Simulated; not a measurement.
An input:

```yaml
crystal:
  lattice:
    - [-4.3698907592, 4.3698907592, 4.3698907592]
    - [4.3698907592, -4.3698907592, 4.3698907592]
    - [4.3698907592, 4.3698907592, -4.3698907592]
  atoms:
    - { symbol: Mn, position: [0.3614106653, 0.0, 0.0], spin: -2.413 }
    - { symbol: Mn, position: [0.6129771347, 0.3228139795, 1.0], spin: 0.548 }
    - { symbol: Mn, position: [0.6129771347, 1.0, 0.3228139795], spin: 0.548 }
    - { symbol: Mn, position: [0.804197935, 0.6267072656, 0.0], spin: -0.153 }
    - { symbol: Mn, position: [0.804197935, 0.0, 0.6267072656], spin: -0.153 }
    - { symbol: Mn, position: [0.8225093306, 0.195802065, 0.195802065], spin: -0.153 }
    - { symbol: Mn, position: [0.0, 0.3614106653, 1.0], spin: -2.413 }
    - { symbol: Mn, position: [0.3228139795, 0.6129771347, 0.0], spin: 0.548 }
    - { symbol: Mn, position: [0.0, 0.6129771347, 0.3228139795], spin: 0.548 }
    - { symbol: Mn, position: [0.6267072656, 0.804197935, 1.0], spin: -0.153 }
    - { symbol: Mn, position: [0.0, 0.804197935, 0.6267072656], spin: -0.153 }
    - { symbol: Mn, position: [0.195802065, 0.8225093306, 0.195802065], spin: -0.153 }
    - { symbol: Mn, position: [0.0, 1.0, 0.3614106653], spin: -2.413 }
    - { symbol: Mn, position: [0.0, 0.3228139795, 0.6129771347], spin: 0.548 }
    - { symbol: Mn, position: [0.3228139795, 0.0, 0.6129771347], spin: 0.548 }
    - { symbol: Mn, position: [0.0, 0.6267072656, 0.804197935], spin: -0.153 }
    - { symbol: Mn, position: [0.6267072656, 0.0, 0.804197935], spin: -0.153 }
    - { symbol: Mn, position: [0.195802065, 0.195802065, 0.8225093306], spin: -0.153 }
    - { symbol: Mn, position: [0.0, 0.0, 1.0], spin: 2.999 }
    - { symbol: Mn, position: [0.6385893347, 0.6385893347, 0.6385893347], spin: -2.413 }
    - { symbol: Mn, position: [0.3870228653, 0.3870228653, 0.7098368448], spin: 0.548 }
    - { symbol: Mn, position: [0.7098368448, 0.3870228653, 0.3870228653], spin: 0.548 }
    - { symbol: Mn, position: [0.3870228653, 0.7098368448, 0.3870228653], spin: 0.548 }
    - { symbol: Mn, position: [0.6771860205, 0.6771860205, 0.2901631552], spin: 0.548 }
    - { symbol: Mn, position: [0.2901631552, 0.6771860205, 0.6771860205], spin: 0.548 }
    - { symbol: Mn, position: [0.6771860205, 0.2901631552, 0.6771860205], spin: 0.548 }
    - { symbol: Mn, position: [0.3732927344, 0.3732927344, 0.1774906694], spin: -0.153 }
    - { symbol: Mn, position: [0.1774906694, 0.3732927344, 0.3732927344], spin: -0.153 }
    - { symbol: Mn, position: [0.3732927344, 0.1774906694, 0.3732927344], spin: -0.153 }
hamiltonian:
  xc: blyp
  pseudopotentials:
    kind: paw
    paw:
      Mn: "pseudopotentials/Mn.paw"
basis:
  ecutwfc: 420
  fft_grid_basis: typed
kpoints:
  mp_grid: { grid: [4, 4, 4], shift: [0, 0, 0] }
magnetization:
  spin_polarized: true
scf:
  occupations: { method: fermi_dirac, width: 0.05 }
```

Terminal output

```
Engine: dft, x86_64-unknown-linux-gnu
Pseudopotentials: kind: paw
Pseudopotential: Mn, paw, valence charge 15, recommended cutoff 420 eV (normal) 
Functional definition: BLYP
  parameter beta = 0.0042
  parameter a = 0.04918
  parameter b = 0.132
  parameter c = 0.2533
  parameter d = 0.349
  exchange = b88_x(beta = beta)
  correlation = lyp_c(a = a, b = b, c = c, d = d)
Crystal: 29 atoms, lattice volume = 333.789 Å³
Basis set: ecut = 420 eV, 6531 PW (Γ), exchange–correlation on 108×108×108 points (8 copies of the dense FFT grid, shifted against one another)
Bands: 274, of which v1, the nominal top of the filled ones, is band 218 counted from 1 (217 counted from 0)
Symmetry: 24 space group operations
Space group: I-43m (ITA 217), of the structure as read, at distance tolerance 6.9e-5 Å
Magnetic group: BNS 217.78 (UNI 1580), of the structure as read, at distance tolerance 6.9e-5 Å
k-points: 8 of 64 (time reversal used)
Non-local potential: Mn, projectors of the file, l = 0: 3, l = 1: 2, l = 2: 3, l = 3: 1
PAW form: soft (Blöchl's): semilocal exchange-correlation on the pseudo side does not see the compensation charge
PAW frozen core: Mn, regenerated for the run's functional, and the local potential with it (the file was generated under x = pbe(κ = 0.804, μ = 0.2195149727645171), c = pbe(β = 0.06672455060314922))
PAW one-centre angular grid: Mn, 590 points (default); XC on 64 Gauss nodes
Initial density: superposition of atomic densities (chi_scale 0.1, normalization cell)
Starting moments: Σ|m| = 21.063 μB on 29 of 29 sites
Initial wavefunctions: pseudopotential atomic-orbital guess
Functional: x = b88, c = lyp
SCF iter   1: F=—  HF=-113264.025787 eV  |F-HF|=—  |Δ(HF+E_count)|=         —  Δρ=5.38e-2 (↑5.38e-2 ↓5.36e-2)  dr2=2.51e1  dr2_m=4.78e-1  M=-1.558 μB ∫|m|=18.484 μB  β_m=0.30  ethr=3.10e-3  ⟨swp⟩=3.6  Hψ=12193  notcnv=0  defer=1
Mixer restart at iter 1: flushing history
spin=Collinear: Kerker preconditioning applied to the charge; magnetization (m = ρ↑ − ρ↓) channel mixes plain (no charge-response kernel on spin).
...
SCF iter  13: F=—  HF=-113277.123837 eV  |F-HF|=—  |Δ(HF+E_count)|=   4.12e-5  Δρ=1.87e-4 (↑1.87e-4 ↓7.49e-5)  dr2=1.14e-4  dr2_m=2.40e-5  M=-1.570 μB ∫|m|=22.837 μB  β_m=0.98  ethr=1.33e-7  ⟨swp⟩=2.0  Hψ=7064  notcnv=0  defer=115
SCF iter  14: F=—  HF=-113277.123873 eV  |F-HF|=—  |Δ(HF+E_count)|=   3.59e-5  Δρ=1.32e-4 (↑1.29e-4 ↓1.32e-4)  dr2=1.19e-4  dr2_m=1.87e-5  M=-1.566 μB ∫|m|=22.856 μB  β_m=0.77  ethr=2.61e-8  ⟨swp⟩=2.0  Hψ=7756  notcnv=0  defer=115
SCF iter  15: F=—  HF=-113277.123868 eV  |F-HF|=—  |Δ(HF+E_count)|=   5.39e-6  Δρ=3.58e-5 (↑3.58e-5 ↓3.49e-5)  dr2=7.39e-6  dr2_m=1.75e-6  M=-1.566 μB ∫|m|=22.873 μB  β_m=0.88  ethr=2.61e-8  ⟨swp⟩=2.0  Hψ=6751  notcnv=0  defer=115
SCF iter  16: F=—  HF=-113277.123918 eV  |F-HF|=—  |Δ(HF+E_count)|=   5.04e-5  Δρ=1.03e-5 (↑4.98e-6 ↓1.03e-5)  dr2=2.43e-7  dr2_m=1.10e-7  M=-1.567 μB ∫|m|=22.878 μB  β_m=0.94  ethr=1.70e-9  ⟨swp⟩=2.0  Hψ=7455  notcnv=0  defer=115
SCF iter  17: F=—  HF=-113277.123918 eV  |F-HF|=—  |Δ(HF+E_count)|=   3.61e-8  Δρ=9.09e-6 (↑9.09e-6 ↓5.07e-6)  dr2=4.61e-7  dr2_m=4.15e-8  M=-1.567 μB ∫|m|=22.879 μB  β_m=0.94  ethr=5.58e-11  ⟨swp⟩=2.0  Hψ=7997  notcnv=0  defer=115
SCF iter  18: F=—  HF=-113277.123918 eV  |F-HF|=—  |Δ(HF+E_count)|=   2.55e-8  Δρ=3.19e-6 (↑1.87e-6 ↓3.19e-6)  dr2=5.12e-8  dr2_m=5.73e-9  M=-1.567 μB ∫|m|=22.878 μB  β_m=0.90  ethr=5.58e-11  ⟨swp⟩=2.0  Hψ=7770  notcnv=0  defer=115
SCF iter  19: F=—  HF=-113277.123918 eV  |F-HF|=—  |Δ(HF+E_count)|=   2.20e-9  Δρ=9.66e-7 (↑9.66e-7 ↓8.39e-7)  dr2=8.97e-9  dr2_m=1.88e-10  M=-1.567 μB ∫|m|=22.878 μB  β_m=0.95  ethr=1.18e-11  ⟨swp⟩=2.0  Hψ=6810  notcnv=0  defer=115
SCF iter  20: F=-113277.123918 eV  HF=-113277.123918 eV  |F-HF|=1.60e-8  |Δ(HF+E_count)|=   1.34e-9  Δρ=1.01e-6 (↑9.91e-7 ↓1.01e-6)  dr2=1.65e-8  dr2_m=2.77e-11  M=-1.567 μB ∫|m|=22.879 μB  ethr=2.06e-12  ⟨swp⟩=1.0  Hψ=10373  notcnv=0
SCF 1 converged in 20 iterations: F = -113277.123918 eV  dr2 = 1.65e-8
SCF converged after 20 iterations
Magnetization: -1.5671 μB (216.7164 up, 218.2836 down)
Absolute magnetization: 23.0747 μB (∫|ρ↑−ρ↓|, with the PAW one-centre terms)
Spin contamination: 8.9178 ħ² per cell (⟨S²⟩ above its minimum at these occupations)
Per-site moments (μB) at R_I (Å): [(-2.406075756993646, 1.0511766438515269), (0.5597019386110225, 0.9375636344093596), (0.5597019386110222, 0.9375636344093596), (-0.15204855814472562, 0.9049301417699112), (-0.15204855814472626, 0.9049301417699112), (-0.15204855814472532, 0.9049301417699112), (-2.4060757569936433, 1.0511766438515269), (0.5597019386110221, 0.9375636344093596), (0.5597019386110214, 0.9375636344093596), (-0.1520485581447251, 0.9049301417699112), (-0.15204855814472565, 0.9049301417699112), (-0.1520485581447258, 0.9049301417699112), (-2.406075756993646, 1.0511766438515269), (0.5597019386110217, 0.9375636344093596), (0.5597019386110215, 0.9375636344093596), (-0.15204855814472595, 0.9049301417699112), (-0.1520485581447257, 0.9049301417699112), (-0.152048558144726, 0.9049301417699112), (3.0001316590534914, 1.1211913414388217), (-2.406075756993643, 1.0511766438515266), (0.5597019386110217, 0.9375636344093596), (0.5597019386110216, 0.9375636344093595), (0.5597019386110218, 0.9375636344093595), (0.5597019386110204, 0.9375636344093593), (0.5597019386110206, 0.9375636344093593), (0.5597019386110212, 0.9375636344093593), (-0.15204855814472562, 0.9049301417699112), (-0.15204855814472565, 0.9049301417699112), (-0.15204855814472595, 0.9049301417699112)]
Free energy (F): -113277.123918 eV
Harris-Foulkes:  -113277.123918 eV  (|F-HF|=1.60e-8)
Internal energy: -113276.848760 eV  (E = F + TS)
E sigma→0 (E₀):  -113276.986339 eV
Entropy (-TS):   -0.275158 eV (-9.488 meV/atom)
Fermi energy:    19.281651 eV
--- Per-component energies (eV) ---
  E_band       = -4979.762245
  E_kinetic    = 8919.017309
  E_local      = -47961.582955  (includes V_loc(G=0)·N_el)
  E_nonlocal   = 6874.542645
  E_hartree    = 19951.735953
  E_xc         = -3287.102028
  E_vxc        = -4201.669789  (∫ρ·V_xc dr)
  E_paw        = -37897.519494  (= ΣΔE_a)
  E_vpaw       = -8513.536314  (= ΣTr[D̂ρ^β])
  E_aug_tail   = -0.000289  (compensation charges beyond the density's cutoff)
  E_ewald      = -59876.298990
  E_core_change = 0.359087  (= ΣΔE_core)
  E_smearing   = -0.275158  (= −TS)
  E_closure    = -0.000000  (closes the sum)
  Σ components = -113277.123918   (vs F -113277.123918, Δ=0.00e0)
```

Timing: the run behind this (29 atoms in its input) took 99 s on 8 threads (processor not recorded). The program was a development build.
